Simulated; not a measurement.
## Structures of WS3: which is lowest?

Plane-wave DFT with scalar-relativistic PAW potentials, cutoff 500 eV, Γ-centred meshes chosen by cell and gap, Gaussian smearing with energies taken to zero width. Every cell was relaxed (cell and atoms) in a run of its own, within the symmetry of its start. Functional: r2SCAN.

Relaxed structures (starts from databases or built by putting these elements on another compound's sites):
A. Pm-3n, 8 atoms in the computed cell, a = 4.915 Å; sites (symmetry × multiplicity) W m-3. × 2, S -4m.2 × 6; start: built
B. P6_3/mmc, 8 atoms in the computed cell, a = 4.341 Å, c = 7.675 Å; sites (symmetry × multiplicity) W -6m2 × 2, S -6m2 × 2 + 3m. × 4; start: built

**Question.** Rank them by energy. Could pressure change the order?

**Answer.**
| structure | group | E − E(lowest) (meV/atom) | V (Å³/atom) | gap on mesh (eV) |
| --- | --- | --- | --- | --- |
| B | P6_3/mmc | 0.0 | 15.66 | 0.00 |
| A | Pm-3n | 276 | 14.84 | 0.00 |

B is lowest, 276 meV/atom under A. A is denser by 0.82 Å³/atom, so pressure favours it: ΔE/ΔV, with ΔE in eV and 1 eV/Å³ = 160.2 GPa, gives about 54 GPa for equal enthalpy if both cells were rigid; at such pressures compression changes ΔV much, so this is a scale only. Other structures may lie lower than all of these, and vibrations aren't counted.

Spin-orbit coupling is left out, which matters for the bands of heavy elements.

Cost: of two timed runs behind this (r2SCAN cell relaxation; inputs of 8 atoms), the shorter needed 72 s of wall time and the longer 3.3 min, on one thread of Intel Xeon Platinum 8375C (Ice Lake). Launch command: `dft run input.yaml --threads 1 --pin off --max-ram 2560MiB --backend cpu --events-out ev --progress --plain --runs-dir out`. The hosts were shared with other jobs. The program was a development build.
